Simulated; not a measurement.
# Ionic part of the dielectric constant of MgTlCl3, mode by mode

Method: DFT PBE, scalar-relativistic, plane waves, PAW. Plane waves to 420 eV; Γ-centred k mesh 6×6×6; fixed occupations. No spin polarisation. Phonons by linear response, acoustic sum rule imposed.

Space group Pm-3m (No. 221), cubic, a = 5.035 Å. Mg is surrounded by 6 Cl at 2.52 Å; Tl is surrounded by 12 Cl at 3.56 Å (long contacts); Cl is surrounded by 2 Mg at 2.52 Å, 4 Tl at 3.56 Å and 8 Cl at 3.56 Å.

The structure comes from a generated guess, relaxed at this level; another structure or a mixture of phases may lie lower. Spin–orbit coupling is left out, which matters for heavy elements. Modes under 40 cm⁻¹ are poorly fixed, and the static dielectric constant leans on them.

The primitive cell has V = 127.68 Å³ and ε∞,yy = 3.598. Each polar mode adds Δε = (4.92064×10⁷/V)·S/ν² along y, with S its oscillator strength in e²/amu, ν in cm⁻¹ and V in Å³.

**Question.** From these modes, find each Δε and ε0,yy.
| ν (cm⁻¹) | S_yy (e²/amu) |
| --- | --- |
| 17.60 | 0.06144 |
| 127.71 | 0.1477 |
| 251.49 | 0.2061 |

**Answer.**
| ν (cm⁻¹) | Δε |
| --- | --- |
| 17.60 | 76.44 |
| 127.71 | 3.49 |
| 251.49 | 1.26 |

The sum is 81.19, so ε0,yy = 84.79; the run's tensor has 84.82.

**Question.** Where do the longitudinal modes lie for a wave vector along y?

**Answer.** At 53.81, 166.60, 306.09 cm⁻¹. The Lyddane–Sachs–Teller product Π(ν_LO/ν_TO)² = 23.56 agrees with ε0/ε∞ = 23.57.

Cost: the PBE phonon run behind this took 1.9 min on one thread of Intel Xeon 6975P-C (Granite Rapids), with a peak memory of 1.3 GiB. Launch command: `dft run input.yaml --threads 1 --pin off --max-ram 2048MiB --backend cpu --events-out ev --progress --plain --runs-dir out`. The host was shared, and the program was a development build.
